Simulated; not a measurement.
GaB3Sb4 as one 8-atom ordering (R3m) on the zincblende lattice: a relaxation of cell and atoms (r2SCAN). The starting cell comes from a relaxation with PBE.

```yaml
crystal:
  lattice:
    - [1.9319503654, 1.1154120635, 12.8958008837]
    - [-1.9319503654, 1.1154120635, 12.8958008837]
    - [0.0, -2.230824127, 12.8958008837]
  atoms:
    - { symbol: B, position: [0.9947059057, -0.0052940943, -0.0052940943] }
    - { symbol: B, position: [0.2501490225, 0.2501490225, 0.2501490225] }
    - { symbol: B, position: [0.5055445439, 0.5055445439, 0.5055445439] }
    - { symbol: Ga, position: [0.7515504003, 0.7515504003, 0.7515504003] }
    - { symbol: Sb, position: [0.3093643429, 0.3093643429, 0.3093643429] }
    - { symbol: Sb, position: [0.5647895192, 0.5647895192, 0.5647895192] }
    - { symbol: Sb, position: [0.8200343634, 0.8200343634, 0.8200343634] }
    - { symbol: Sb, position: [0.0538619022, 0.0538619022, 0.0538619022] }
kpoints:
  mp_grid: { grid: [8, 8, 8] }
hamiltonian:
  xc: r2scan
scf:
  occupations: { method: fermi_dirac, width: 0.02 }
relax:
  f_tol: 0.005
  cell: {}
```

The trajectory has 6 recorded frames, each with positions in Å and forces in eV/Å. Some frames, the last among them, repeat a geometry solved again on a basis re-selected at its cell; pressure is positive in compression.

Step 1: energy 0.0 meV/atom from step 1, largest force component 0.256 eV/Å, pressure -1.53 GPa
```xyz
8
Lattice="1.9320 1.1154 12.8958 -1.9320 1.1154 12.8958 0.0000 -2.2308 12.8958" Properties=species:S:1:pos:R:3:forces:R:3 pbc="T T T"
B     1.9319    1.1154   12.6910    0.0000    0.0000    0.0189
B     0.0000    0.0000    9.6776    0.0000    0.0000    0.0288
B     0.0000    0.0000   19.5582    0.0000    0.0000    0.0287
Ga    0.0000    0.0000   29.0755    0.0000    0.0000   -0.1523
Sb    0.0000    0.0000   11.9685    0.0000    0.0000   -0.0292
Sb    0.0000    0.0000   21.8502    0.0000    0.0000   -0.0257
Sb    0.0000    0.0000   31.7250    0.0000    0.0000   -0.1257
Sb    0.0000    0.0000    2.0838    0.0000    0.0000    0.2564
```

Step 2: energy -1.4 meV/atom from step 1, largest force component 0.201 eV/Å, pressure +0.84 GPa
```xyz
8
Lattice="1.9163 1.1064 12.7629 -1.9163 1.1064 12.7629 0.0000 -2.2127 12.7629" Properties=species:S:1:pos:R:3:forces:R:3 pbc="T T T"
B     1.9163    1.1064   12.5824    0.0000    0.0000   -0.0343
B     0.0000    0.0000    9.5788    0.0000    0.0000   -0.0302
B     0.0000    0.0000   19.3364    0.0000    0.0000   -0.0217
Ga    0.0000    0.0000   28.7740    0.0000    0.0000    0.0043
Sb    0.0000    0.0000   11.8553    0.0000    0.0000    0.0331
Sb    0.0000    0.0000   21.6146    0.0000    0.0000    0.0262
Sb    0.0000    0.0000   31.3638    0.0000    0.0000    0.2007
Sb    0.0000    0.0000    2.0960    0.0000    0.0000   -0.1780
```

Step 3: energy -2.2 meV/atom from step 1, largest force component 0.057 eV/Å, pressure +0.04 GPa
```xyz
8
Lattice="1.9241 1.1109 12.7709 -1.9241 1.1109 12.7709 0.0000 -2.2217 12.7709" Properties=species:S:1:pos:R:3:forces:R:3 pbc="T T T"
B     1.9241    1.1109   12.5734    0.0000    0.0000    0.0434
B     0.0000    0.0000    9.5813    0.0000    0.0000    0.0401
B     0.0000    0.0000   19.3580    0.0000    0.0000    0.0315
Ga    0.0000    0.0000   28.7878    0.0000    0.0000    0.0140
Sb    0.0000    0.0000   11.8603    0.0000    0.0000   -0.0469
Sb    0.0000    0.0000   21.6383    0.0000    0.0000   -0.0417
Sb    0.0000    0.0000   31.4068    0.0000    0.0000   -0.0565
Sb    0.0000    0.0000    2.0812    0.0000    0.0000    0.0160
```

Step 4: energy -2.3 meV/atom from step 1, largest force component 0.009 eV/Å, pressure 0.00 GPa
```xyz
8
Lattice="1.9225 1.1099 12.7970 -1.9225 1.1099 12.7970 0.0000 -2.2199 12.7970" Properties=species:S:1:pos:R:3:forces:R:3 pbc="T T T"
B     1.9225    1.1099   12.6041    0.0000    0.0000   -0.0016
B     0.0000    0.0000    9.6036    0.0000    0.0000   -0.0014
B     0.0000    0.0000   19.3985    0.0000    0.0000   -0.0085
Ga    0.0000    0.0000   28.8476    0.0000    0.0000    0.0074
Sb    0.0000    0.0000   11.8828    0.0000    0.0000    0.0013
Sb    0.0000    0.0000   21.6788    0.0000    0.0000    0.0033
Sb    0.0000    0.0000   31.4658    0.0000    0.0000    0.0016
Sb    0.0000    0.0000    2.0862    0.0000    0.0000   -0.0021
```

Step 5: energy -2.3 meV/atom from step 1, largest force component 0.001 eV/Å, pressure 0.00 GPa
```xyz
8
Lattice="1.9223 1.1099 12.7981 -1.9223 1.1099 12.7981 0.0000 -2.2197 12.7981" Properties=species:S:1:pos:R:3:forces:R:3 pbc="T T T"
B     1.9223    1.1099   12.6053    0.0000    0.0000    0.0003
B     0.0000    0.0000    9.6043    0.0000    0.0000   -0.0003
B     0.0000    0.0000   19.3996    0.0000    0.0000    0.0014
Ga    0.0000    0.0000   28.8510    0.0000    0.0000    0.0007
Sb    0.0000    0.0000   11.8838    0.0000    0.0000    0.0002
Sb    0.0000    0.0000   21.6806    0.0000    0.0000   -0.0002
Sb    0.0000    0.0000   31.4688    0.0000    0.0000   -0.0007
Sb    0.0000    0.0000    2.0865    0.0000    0.0000   -0.0013
```

Step 6: energy -2.3 meV/atom from step 1, largest force component 0.001 eV/Å, pressure 0.00 GPa
```xyz
8
Lattice="1.9223 1.1099 12.7981 -1.9223 1.1099 12.7981 0.0000 -2.2197 12.7981" Properties=species:S:1:pos:R:3:forces:R:3 pbc="T T T"
B     1.9223    1.1099   12.6053    0.0000    0.0000    0.0002
B     0.0000    0.0000    9.6043    0.0000    0.0000   -0.0004
B     0.0000    0.0000   19.3996    0.0000    0.0000    0.0014
Ga    0.0000    0.0000   28.8510    0.0000    0.0000    0.0007
Sb    0.0000    0.0000   11.8838    0.0000    0.0000    0.0002
Sb    0.0000    0.0000   21.6806    0.0000    0.0000   -0.0002
Sb    0.0000    0.0000   31.4688    0.0000    0.0000   -0.0007
Sb    0.0000    0.0000    2.0865    0.0000    0.0000   -0.0013
```

In 5 steps the volume changed by -1.7 %; between the first SCF and the last, each on a basis chosen for its cell, the energy fell by 2.3 meV an atom. Final cell: it is trigonal, R3m (No. 160); conventional cell a = 3.845 Å, c = 38.394 Å, 20.48 Å³ an atom. B is surrounded by 4 Sb at 2.28–2.33 Å; B is surrounded by 4 Sb at 2.28–2.34 Å; Ga is surrounded by 4 Sb at 2.51–2.62 Å; Sb is surrounded by 4 B at 2.28–2.33 Å; Sb is surrounded by 3 B at 2.34 Å and 1 Ga at 2.62 Å; Sb is surrounded by 1 B at 2.28 Å and 3 Ga at 2.51 Å.

Run as `dft run input.yaml --threads 4 --pin off --max-ram 6451MiB --backend cpu --events-out ev --progress --plain --runs-dir out`.

Q: It ran on 4 threads of Intel(R) Xeon(R) Processor @ 2.50GHz (Skylake/Cascade Lake) (shared host). About how long did it take, and how much host memory at the peak?

A: About 3.6 min, with a peak of 1.2 GiB.

These are computed values for a spin-unpolarised cell that may be hypothetical; none is a measurement.
